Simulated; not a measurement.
Level of theory: DFT PBE, scalar-relativistic, plane waves, PAW. All cells share a 420 eV cutoff and Γ-centred k meshes spaced at most about 0.3 Å⁻¹ (about 0.25 or finer for metals, 2π included). No spin polarisation in the final relaxations.

These are static total energies at zero pressure.

Two forms of BaGe3 were relaxed alike.

A.

```cif
data_structure
_symmetry_space_group_name_H-M 'P6/mmm'
_symmetry_Int_Tables_number 191
_cell_length_a 6.3006
_cell_length_b 6.3006
_cell_length_c 3.0968
_cell_angle_alpha 90.000
_cell_angle_beta 90.000
_cell_angle_gamma 120.000
_cell_volume 106.47
loop_
_atom_site_label
_atom_site_type_symbol
_atom_site_symmetry_multiplicity
_atom_site_Wyckoff_symbol
_atom_site_fract_x
_atom_site_fract_y
_atom_site_fract_z
_atom_site_occupancy
Ba1 Ba 1 b 0.00000 0.00000 0.50000 1
Ge1 Ge 3 g 0.50000 0.00000 0.50000 1
```

B.

```cif
data_structure
_symmetry_space_group_name_H-M 'P6/mmm'
_symmetry_Int_Tables_number 191
_cell_length_a 5.4667
_cell_length_b 5.4667
_cell_length_c 6.2535
_cell_angle_alpha 90.000
_cell_angle_beta 90.000
_cell_angle_gamma 120.000
_cell_volume 161.85
loop_
_atom_site_label
_atom_site_type_symbol
_atom_site_symmetry_multiplicity
_atom_site_Wyckoff_symbol
_atom_site_fract_x
_atom_site_fract_y
_atom_site_fract_z
_atom_site_occupancy
Ba1 Ba 1 a 0.00000 0.00000 0.00000 1
Ge1 Ge 1 b 0.00000 0.00000 0.50000 1
Ge2 Ge 2 c 0.33333 0.66667 0.00000 1
```

Question: Which would you expect to be lower, and how large is the difference?

Answer: A is lower, by 0.55 eV/atom. A has space group P6/mmm (No. 191), 26.6 Å³/atom and no gap on its mesh; B has the anti-Li3N type, space group P6/mmm (No. 191), 40.5 Å³/atom and no gap. Counting Ge atoms around Ba (those within 1.25 times the shortest such distance or 1.15 times the sum of covalent radii), A has Ba 6 and B has Ba 8. The denser one is the lower, and pressure would at first widen the difference. Even the lower one lies +0.33 eV/atom against the reference forms of the elements (uncorrected), so neither is stable at this level. Both come from invented guesses.

Cells relaxed within their symmetry can be saddle points.

Cost: of two of the runs behind this (PBE cell relaxation; inputs of 4 atoms), the shorter took 62 s of wall time and the longer 66 s, on one thread of Intel Xeon 6975P-C (Granite Rapids). Launch command: `dft run input.yaml --threads 1 --pin off --max-ram 2048MiB --backend cpu --events-out ev --progress --plain --runs-dir out`. The hosts were shared, and the program was a development build.
